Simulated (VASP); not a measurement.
# MgO: transport in the constant relaxation-time approximation

MgO, Fm-3m (no. 225), 2 atoms in the cell. LDA, Boltzmann transport, constant relaxation time; PAW potentials Mg, O (LDA set).

Dense mesh (KPOINTS_ELPH): 35 × 35 × 35.

## Input

INCAR:
```
SYSTEM = MgO
PREC = Accurate
ENCUT = 640
EDIFF = 1E-8
LREAL = .False.
LASPH = .True.
LWAVE = .False.
LCHARG = .False.
ALGO = Normal
NELM = 100
ISMEAR = 0
SIGMA = 0.01
EFERMI = MIDGAP
GGA = CA
ELPH_MODE = TRANSPORT
ELPH_SCATTERING_APPROX = CRTA
TRANSPORT_RELAXATION_TIME = 1E-14
ELPH_ISMEAR = -24
ELPH_SELFEN_TEMPS = 300 500 700 900
ELPH_SELFEN_CARRIER_DEN = -1e21 -1e20 -1e19 1e19 1e20 1e21
TRANSPORT_NEDOS = 5001
ELPH_FERMI_NEDOS = 5001
KPAR = 4
ELPH_NBANDS = 20
```

KPOINTS:
```
Automatic mesh
0
Gamma
  15 15 15
  0 0 0
```

KPOINTS_ELPH:
```
Automatic mesh
0
Gamma
  35 35 35
  0 0 0
```

POSCAR:
```
MgO
1.0
    0.0000000000      2.0970013927      2.0970013927
    2.0970013927      0.0000000000      2.0970013927
    2.0970013927      2.0970013927      0.0000000000
Mg O
1 1
Direct
    0.0000000000      0.0000000000      0.0000000000
    0.5000000000      0.5000000000      0.5000000000
```

Commands:
```
cat potpaw_LDA.64/Mg/POTCAR potpaw_LDA.64/O/POTCAR > POTCAR
mpirun -np 4 vasp_std > vasp.out
```

## Result

- Electron mobility at 300 K (cm^2/(V s)): 61
- Hole mobility at 300 K (cm^2/(V s)): 8
- Electrons less holes for that mobility (10^18 cm^-3): 10.00
- Holes less electrons for that mobility (10^18 cm^-3): 10.00
- Seebeck coefficient under electron doping at 300 K (uV/K): -157
- Seebeck coefficient under hole doping at 300 K (uV/K): 501

Transport by carrier density, chemical potential or approximation:

| approximation | T (K) | electrons less holes (cm^-3) | conductivity (S/m) | mobility (cm^2/(V s)) | Seebeck (uV/K) |
|---|---|---|---|---|---|
| CRTA | 300 | -1.00e+21 | 1.27e+05 | 7.92 | 130.3 |
| CRTA | 300 | -1.00e+20 | 1.3e+04 | 8.14 | 305.1 |
| CRTA | 300 | -1.00e+19 | 1.31e+03 | 8.18 | 500.7 |
| CRTA | 300 | 1.00e+19 | 9.85e+03 | 61.5 | -157.4 |
| CRTA | 300 | 1.00e+20 | 7.66e+04 | 47.8 | -47.5 |
| CRTA | 300 | 1.00e+21 | 5.58e+05 | 34.8 | -12.4 |

Limits: Conductivity, mobility and heat conductivity scale with the typed relaxation time, here the same at all temperatures, so the change of scattering with temperature is missing; mobilities and Seebeck coefficients hold at a net 1e+19 electrons or 1e+19 holes per cm3, the lowest densities typed.

VASP 6.6.1 took 71 s on 4 cores (Intel Xeon Platinum 8259CL @ 2.50GHz (Skylake/Cascade Lake)), a shared host.
